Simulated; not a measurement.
6 guesses for AlClF2 and where they end

Method: DFT PBE, scalar-relativistic, plane waves, PAW. Settings: cutoff 420 eV, Γ-centred meshes spaced at most about 0.3 Å⁻¹, and about 0.25 Å⁻¹ or finer for metals (2π included), Gaussian smearing. No spin polarisation in the final relaxations.

Each guess was relaxed in cell and atoms at zero pressure, within the symmetry of its start. All energies are static (0 K, no zero-point motion). Coordination counts Cl or F atoms around Al (for each partner element, those within 1.25 times its shortest distance or 1.15 times the sum of covalent radii, where it is the nearest in units of that sum or under 1.3; a plus sign parts groups by distance over the sum of covalent radii; the shortest distance is added where it exceeds 1.18 times the sum of covalent radii).

```csv
guess,made from,start group,V start (Å³/atom),end group,V end (Å³/atom),coordination at the end,gap on mesh (eV),E over the lowest end (meV/atom)
1,Li2CuP type,P6_3/mmc,16.2,P6_3/mmc,17.0,Al 3,1.81,1009
2,random cell,P6_3/mmc,17.4,P6_3/mmc,26.5,Al 2+3,4.14,0
3,random cell,P4/mmm,18.3,P4/mmm,22.3,Al 2+4,3.99,22
4,HfInPt2 type,P4/mmm,16.4,P4/mmm,16.4,Al 8 from 2.3 Å,0,1057
5,random cell,Fmmm,16.3,?,?,?,?,?
6,random cell,P6/mmm,20.8,P6/mmm,22.3,Al 2,0,992
```

Guess 5 as it starts:

```
Al Cl F
1.0
     0.00000    3.74687    3.93437
     2.20983    0.00000    3.93437
     2.20983    3.74687    0.00000
Al Cl F
1 1 2
Direct
  0.00000 0.00000 0.00000
  0.50000 0.50000 0.50000
  0.33983 0.66017 0.33983
  0.66017 0.33983 0.66017
```

Task: Fill in the missing row: what does this guess relax into, and where does it rank?

Result: It ends in space group I4/mmm (No. 139), with a = 3.685 Å, c = 10.919 Å, 18.5 Å³/atom and a gap of 3.93 eV. It lies 18 meV/atom over the lowest end, above guess 2 and below guess 3. Counting Cl or F atoms around Al, this end has Al 2+4 and the lowest (guess 2) has Al 2+3.

```xyz
4
Lattice="-1.8424 1.8424 5.4597 1.8424 -1.8424 5.4597 1.8424 1.8424 -5.4597" Properties=species:S:1:pos:R:3 pbc="T T T"
Al    0.0000    0.0000    0.0000
Cl    0.0000    0.0000    5.4597
F     0.0000    0.0000    1.6411
F     0.0000    0.0000    9.2783
```

Formation energies are uncorrected and refer to the elements' standard structures at the same level (Cl₂, F₂ as molecules).

Task: Is the lowest end bound against the elements?

Result: Yes: its formation energy is −2.354 eV/atom. It lies below the elements, which doesn't yet make it stable against other compounds or structures.

For metals, differences of a few meV/atom aren't resolved. Weakly bound directions are ill-defined at this level, which has no dispersion term (P6_3/mmc at 26.5 Å³/atom, I4/mmm, P4/mmm at 22.3 Å³/atom, P6/mmm, P6_3/mmc at 17.0 Å³/atom and others), and this can change margins and order among such cells. Kohn–Sham gaps at this level usually fall short of measured ones. Cells relaxed within their symmetry can be saddle points. A lower structure may well exist outside this small set. Some structure types and database cells were kept out of the candidates from the start, so a known form may be missing.

Cost: 6 of the runs behind this (PBE cell relaxation; inputs of 4 to 8 atoms) took 28 s to 2.6 min of wall time each (median 85 s), on one thread of Arm Neoverse V2. Launch command: `dft run input.yaml --threads 1 --pin off --max-ram 2560MiB --backend cpu --events-out ev --progress --plain --runs-dir out`. The hosts were shared, so the times are rough. The program was a development build.
